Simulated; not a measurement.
Theory: DFT PBE, scalar-relativistic, plane waves, PAW. Cutoff 420 eV, Γ-centred 12×12×2 mesh (8-atom cell), Gaussian smearing of 0.10 eV, no spin polarisation.

The zero of energy is the elements' standard structures at the same level; no fitted shifts are applied.

**Question.** Give a relaxed trial structure of a trigonal metal with formula In2PtSe5, with a formation energy near −0.43 eV/atom and about 27 Å³ per atom, in a cell of 8 atoms.

**Answer.** In2PtSe5, space group P-3m1 (No. 164). In has 3 Se at 2.65 Å and 3 Se at 2.95 Å; Pt is surrounded by 6 Se at 2.56 Å; Se on a site of symmetry 3m is surrounded by 3 Pt at 2.56 Å; around Se on a second site of symmetry 3m lie 3 In at 2.65 Å; 1 more site not described.

```cif
data_structure
_symmetry_space_group_name_H-M 'P-3m1'
_symmetry_Int_Tables_number 164
_cell_length_a 3.9032
_cell_length_b 3.9032
_cell_length_c 16.5939
_cell_angle_alpha 90.000
_cell_angle_beta 90.000
_cell_angle_gamma 120.000
_cell_volume 218.93
loop_
_atom_site_label
_atom_site_type_symbol
_atom_site_symmetry_multiplicity
_atom_site_Wyckoff_symbol
_atom_site_fract_x
_atom_site_fract_y
_atom_site_fract_z
_atom_site_occupancy
In1 In 2 d 0.33333 0.66667 0.61461 1
Pt1 Pt 1 a 0.00000 0.00000 0.00000 1
Se1 Se 2 d 0.66667 0.33333 0.07373 1
Se2 Se 2 d 0.66667 0.33333 0.69905 1
Se3 Se 1 b 0.00000 0.00000 0.50000 1
```

The volume per atom is 27.4 Å³, the density is 6.2 g/cm³ and the energy over the elements is −0.43 eV/atom. The gap on the 12×12×2 mesh of the 8-atom cell is 0.02 eV by band count, less than the smearing, so the run treats it as a metal.

The cell was found from a proposed guess, not taken from experiment. Other answers may fit too; this one was computed.

Weakly bound directions are ill-defined at this level, which has no dispersion term. These runs have no spin–orbit coupling, which can matter for Pt. The reference form of Se is held partly by dispersion forces, which this level lacks. A later test with randomly moved atoms ended 7 meV/atom lower on a coarse mesh, in P1 at a loose tolerance, which is no clear verdict on its stability. Small gaps are read on the mesh alone, and bands can cross between its points.

Wall time of the runs with 8 atoms in the input, where recorded: PBE single point (2 runs), 22 s each; PBE cell relaxation (3 runs), 9.6 s to 4 min each. They ran on one thread of Intel Xeon 6975P-C (Granite Rapids). Launch command: `dft run input.yaml --threads 1 --pin off --max-ram 2560MiB --backend cpu --events-out ev --progress --plain --runs-dir out`. This isn't a like-for-like benchmark. The hosts were shared with other jobs. The program was a development build.
